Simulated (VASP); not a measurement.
**A VASP 6.6.1 single-point calculation on MgSe**

INCAR

```
NELM = 99
NBANDS = 11
LCHARG = .FALSE.
ISMEAR = -4
ENCUT = 520
LWAVE = .FALSE.
LREAL = .FALSE.
LASPH = .TRUE.
EDIFF = 1E-7
NSW = 0
IBRION = -1
SIGMA = 0.005
ISIF = 2
GGA = PE
PREC = Low
```

KPOINTS

```
KPOINTS created by Atomic Simulation Environment
0
Gamma
3 3 3
0 0 0
```

POSCAR

```
Mg Se
 1.0000000000000000
     0.0000000000000000    2.9438060713000000    3.0133381735999998
     2.9438060713000000    0.0000000000000000    3.0133381735999998
     2.9438060713000000    2.9438060713000000    0.0000000000000000
 Mg  Se
   1   1
Cartesian
  0.0000000000000000  0.0000000000000000  0.0000000000000000
  1.4719030356500000  1.4719030356500000  1.5066690867999999
```

The recommended PBE PAW datasets give the neutral cell 8 valence electrons.

Command

```
mpirun -np 1 vasp_std
```

OSZICAR

```
N       E                     dE             d eps       ncg     rms          rms(c)
DAV:   1     0.263575071442E+02    0.26358E+02   -0.32571E+03   132   0.558E+02
DAV:   2    -0.593478632088E+01   -0.32292E+02   -0.31621E+02   163   0.939E+01
DAV:   3    -0.776756619551E+01   -0.18328E+01   -0.18306E+01   153   0.251E+01
DAV:   4    -0.778024116618E+01   -0.12675E-01   -0.12674E-01   162   0.257E+00
DAV:   5    -0.778035963625E+01   -0.11847E-03   -0.11847E-03   159   0.244E-01    0.306E+00
DAV:   6    -0.742514400395E+01    0.35522E+00   -0.75031E-01   147   0.304E+00    0.187E+00
DAV:   7    -0.738411019231E+01    0.41034E-01   -0.30012E-01   150   0.206E+00    0.105E+00
DAV:   8    -0.739077029407E+01   -0.66601E-02   -0.15234E-02   150   0.647E-01    0.323E-01
DAV:   9    -0.739062086819E+01    0.14943E-03   -0.39166E-04   156   0.988E-02    0.181E-01
DAV:  10    -0.739080880288E+01   -0.18793E-03   -0.60886E-04   156   0.108E-01    0.485E-02
DAV:  11    -0.739080553990E+01    0.32630E-05   -0.81668E-05   162   0.335E-02    0.302E-02
DAV:  12    -0.739080741827E+01   -0.18784E-05   -0.13151E-05   153   0.154E-02    0.486E-03
DAV:  13    -0.739080741500E+01    0.32709E-08   -0.17544E-07   165   0.234E-03
   1 F= -.73908074E+01 E0= -.73908074E+01  d E =0.000000E+00
```

Standard output (part)

```
POSCAR found type information on POSCAR MgSe
 POSCAR found :  2 types and       2 ions
 LDA part: xc-table for (Slater+PW92), standard interpolation
 POSCAR, INCAR and KPOINTS ok, starting setup
 WAVECAR not read
 entering main loop
```

From OUTCAR

```
k-points           NKPTS =      6   k-points in BZ     NKDIM =      6   number of bands    NBANDS=     11

   NELECT =       8.0000    total number of electrons

   dimension x,y,z NGX =    24 NGY =   24 NGZ =   24
   dimension x,y,z NGXF=    24 NGYF=   24 NGZF=   24

  energy-cutoff  :      520.00
  volume of cell :       52.23
      direct lattice vectors                 reciprocal lattice vectors
     0.000000000  2.943806071  3.013338174    -0.169848145  0.169848145  0.165928937
     2.943806071  0.000000000  3.013338174     0.169848145 -0.169848145  0.165928937
     2.943806071  2.943806071  0.000000000     0.169848145  0.169848145 -0.165928937

 k-points in reciprocal lattice and weights: KPOINTS created by Atomic Simulation Env
   0.00000000  0.00000000  0.00000000       0.037
   0.33333333 -0.00000000  0.00000000       0.296
   0.33333333  0.33333333  0.00000000       0.074
  -0.33333333  0.33333333  0.00000000       0.148
   0.33333333  0.00000000  0.33333333       0.148
  -0.33333333  0.00000000  0.33333333       0.296

 E-fermi :   0.8606

 k-point     1 :       0.0000    0.0000    0.0000
  band No.  band energies     occupation
      1     -10.8388      2.00000
      2       0.7275      2.00000
      3       0.7952      2.00000
      4       0.7952      2.00000
      5       3.4162      0.00000
      6       7.8564      0.00000
      7       7.8669      0.00000
      8       7.8670      0.00000
      9      10.8320      0.00000
     10      11.2346      0.00000
     11      12.4487      0.00000

 k-point     2 :       0.3333   -0.0000    0.0000
  band No.  band energies     occupation
      1     -10.4259      2.00000
      2      -1.8859      2.00000
      3       0.4319      2.00000
      4       0.5376      2.00000
      5       5.0438      0.00000
      6       7.8298      0.00000
      7       8.0243      0.00000
      8       8.4891      0.00000
      9      11.1900      0.00000
     10      11.2023      0.00000
     11      11.5556      0.00000

 k-point     3 :       0.3333    0.3333    0.0000
  band No.  band energies     occupation
      1     -10.3066      2.00000
      2      -1.7618      2.00000
      3      -0.0509      2.00000
      4      -0.0509      2.00000
      5       4.8657      0.00000
      6       6.1141      0.00000
      7       9.3187      0.00000
      8      10.4741      0.00000
      9      10.4742      0.00000
     10      12.9588      0.00000
     11      15.6525      0.00000

 k-point     4 :      -0.3333    0.3333    0.0000
  band No.  band energies     occupation
      1     -10.1316      2.00000
      2      -1.8461      2.00000
      3      -1.3234      2.00000
      4       0.1092      2.00000
      5       5.5334      0.00000
      6       7.7529      0.00000
      7       9.0593      0.00000
      8       9.6169      0.00000
      9      10.5732      0.00000
     10      11.3468      0.00000
     11      15.7003      0.00000

 k-point     5 :       0.3333    0.0000    0.3333
  band No.  band energies     occupation
      1     -10.2819      2.00000
      2      -1.6810      2.00000
      3      -0.1526      2.00000
      4      -0.1420      2.00000
      5       4.8800      0.00000
      6       5.9700      0.00000
      7       9.5225      0.00000
      8      10.2523      0.00000
      9      10.5973      0.00000
     10      12.7346      0.00000
     11      15.6021      0.00000

 ...

  Total        0.6992589      0.6992589      0.5359984      0.0000000      0.0000000      0.0000000
  in kB       21.4512365     21.4512365     16.4428784      0.0000000      0.0000000      0.0000000
  external PRESSURE =      19.7817838 kB  Pullay stress =       0.0000000 kB

 POSITION                                       TOTAL-FORCE (eV/Angst)
 -----------------------------------------------------------------------------------
      0.00000      0.00000      0.00000         0.000000      0.000000      0.000000
      1.47190      1.47190      1.50667        -0.000000     -0.000000     -0.000000
 -----------------------------------------------------------------------------------
    total drift:                                0.000095      0.000095      0.000045

  FREE ENERGIE OF THE ION-ELECTRON SYSTEM (eV)
  ---------------------------------------------------
  free  energy   TOTEN  =        -7.3908074150 eV

  energy  without entropy=       -7.3908074150  energy(sigma->0) =       -7.39080742
```

It converged. Results: gap between bands v and c on the k mesh 2.62 eV; least direct gap on the k mesh 2.62 eV; pressure 2.0 GPa. Band v is the last that the valence electrons fill when counted band by band, and c is the next.

These settings aren't sound, so the numbers aren't properties of the crystal.

On sound settings PBE gives a gap of 2.64 eV on its mesh and a pressure of 1.4 GPa for the intended cell.

The run took about 3.2 s on one core of a shared host (Intel Xeon Platinum 8488C) and held 0.11 GiB at most.
